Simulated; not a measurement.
**CdO: phonons across the zone**

Method: DFT PBE, scalar-relativistic, plane waves, PAW. Settings: 420 eV plane-wave cutoff, Γ-centred 12×12×6 mesh, Fermi-Dirac smearing of 0.15 eV. No spin polarisation. Phonons by linear response, acoustic sum rule imposed.

The cell, relaxed at this level:
```xyz
6
Lattice="3.3185 0.0000 0.0000 -1.6592 2.8739 0.0000 0.0000 0.0000 8.5801" Properties=species:S:1:pos:R:3 pbc="T T T"
Cd    1.6592    0.9580    7.1301
Cd    1.6592    0.9580    1.4500
Cd    0.0000    1.9159    4.2900
O     0.0000    0.0000    5.7418
O     0.0000    1.9159    0.0000
O     0.0000    0.0000    2.8383
```

The cell was found from a structure generator's guess, not taken from experiment. In a metal, frequencies and elastic constants depend on the k mesh and the smearing, soft modes and shear constants most. Some empty bands missed the eigensolver's threshold. The q mesh is coarse, so values between its points are rough. A semilocal functional can close a gap that the real compound has.

Force constants from linear response on a 3×3×1 q mesh.

**Question.** Is the structure dynamically stable on the q mesh?

**Answer.** Yes, on this mesh: no mode is imaginary.

**Question.** Give the frequencies (cm⁻¹) at the zone-boundary points of high symmetry (interpolated where a point lies off the q mesh).

**Answer.**
```
point                  q                                                             frequencies
    M  0.500 0.000 0.000      84 86 91 92 96 134 150 151 171 189 199 214 270 283 346 373 385 430
    K  0.333 0.333 0.000   92 97 115 118 121 130 139 146 157 198 212 300 310 316 319 349 369 371
    A  0.000 0.000 0.500         16 16 26 26 83 83 88 91 148 148 211 211 214 220 220 309 310 466
    L  0.500 0.000 0.500      84 85 86 92 96 130 143 173 174 174 222 224 250 269 350 366 406 420
    H  0.333 0.333 0.500  88 102 114 116 122 129 137 146 155 201 213 294 295 331 340 350 362 363
```

Timing: the PBE phonon run behind this needed 16 min (wall time) on 4 threads of Arm Neoverse V1, with a peak memory of 3.9 GiB. Command: `dft run input.yaml --threads 4 --pin off --max-ram 8192MiB --backend cpu --events-out ev --progress --plain --runs-dir out`. The host was shared, so the time is rough. The program was a development build.
